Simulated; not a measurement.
Level of theory: DFT PBE, scalar-relativistic, plane waves, PAW, and for the lanthanide a 4f-in-core norm-conserving potential. Settings: cutoff 660 eV, Γ-centred meshes spaced at most about 0.3 Å⁻¹, and about 0.25 Å⁻¹ or finer for metals (2π included), Gaussian smearing. No spin polarisation.

Each guess is relaxed in cell and atoms at zero pressure, on a coarse mesh first where it starts far from rest and then on a converged one. The steps can't lower the symmetry of the start, but it can rise. Energies are static (0 K, no zero-point motion).

Two unrelaxed guesses for LiPrP3:

A.

```cif
data_structure
_symmetry_space_group_name_H-M 'P-6m2'
_symmetry_Int_Tables_number 187
_cell_length_a 4.1958
_cell_length_b 4.1958
_cell_length_c 7.2548
_cell_angle_alpha 90.000
_cell_angle_beta 90.000
_cell_angle_gamma 120.000
_cell_volume 110.61
loop_
_atom_site_label
_atom_site_type_symbol
_atom_site_symmetry_multiplicity
_atom_site_Wyckoff_symbol
_atom_site_fract_x
_atom_site_fract_y
_atom_site_fract_z
_atom_site_occupancy
Li1 Li 1 e 0.66667 0.33333 0.00000 1
Pr1 Pr 1 a 0.00000 0.00000 0.00000 1
P1 P 1 d 0.33333 0.66667 0.50000 1
P2 P 2 g 0.00000 0.00000 0.70319 1
```

B.

```cif
data_structure
_symmetry_space_group_name_H-M 'P6/mmm'
_symmetry_Int_Tables_number 191
_cell_length_a 4.8564
_cell_length_b 4.8564
_cell_length_c 5.0625
_cell_angle_alpha 90.000
_cell_angle_beta 90.000
_cell_angle_gamma 120.000
_cell_volume 103.40
loop_
_atom_site_label
_atom_site_type_symbol
_atom_site_symmetry_multiplicity
_atom_site_Wyckoff_symbol
_atom_site_fract_x
_atom_site_fract_y
_atom_site_fract_z
_atom_site_occupancy
Li1 Li 1 a 0.00000 0.00000 0.00000 1
Pr1 Pr 1 b 0.00000 0.00000 0.50000 1
P1 P 3 g 0.50000 0.00000 0.50000 1
```

**Question.** Which guess leads to the lower structure, and by how much?

**Answer.** B ends lower, by 0.51 eV/atom. A: P-6m2 at 22.1 Å³/atom → P-6m2 at 26.0 Å³/atom; B: P6/mmm at 20.7 Å³/atom → P6/mmm at 35.5 Å³/atom. Counting P atoms around Li and Pr (those within 1.25 times the shortest such distance or 1.15 times the sum of covalent radii, 1.27 where that leaves under three; a plus sign parts nearer from farther groups; the shortest distance is added where it exceeds 1.18 times the sum of covalent radii), the end of A has Li 6+6 from 3.7 Å, Pr 2 and the end of B has Li 12 from 4.3 Å, Pr 6. The end of A holds P–P pairs (shortest 2.11 Å); in the end of B the shortest P–P distance is 2.78 Å. End of A. Conventional cell: a = 4.467 Å, c = 7.521 Å. Around Li lie 3 Pr at 2.58 Å; Pr has 3 Li at 2.58 Å and 2 P at 2.70 Å; around P on a site of symmetry -6m2 lie 6 P at 2.79 Å; 1 more site not described. End of B. Conventional cell: a = 5.565 Å, c = 6.626 Å. Li is surrounded by 2 Pr at 3.31 Å; Pr is surrounded by 6 P at 2.78 Å and 2 Li at 3.31 Å; P has 2 Pr at 2.78 Å and 4 P at 2.78 Å.

Ends held by symmetry can be saddle points. Neither end is the lowest form computed: that has space group P-6m2 (No. 187) and lies 0.73 eV/atom below the better end. Even the lowest of the cells shown lies +0.39 eV/atom against the elements. In P6/mmm, P-6m2 an odd number of valence electrons (the lanthanide is held trivalent, its 4f shell in the core) allows no gap without spin; another valence of the lanthanide, a larger cell or a magnetic state could open one. Some candidate types were left out of the draw beforehand, so a known form may be missing.

The lanthanide is trivalent by construction, without f bands, f moments or other valences. The reference runs of the other elements, and any phases without the lanthanide, used 420 eV, which shifts energies against them by under 10 meV/atom. The lanthanide's reference is the lowest of its hcp, dhcp and fcc cells.
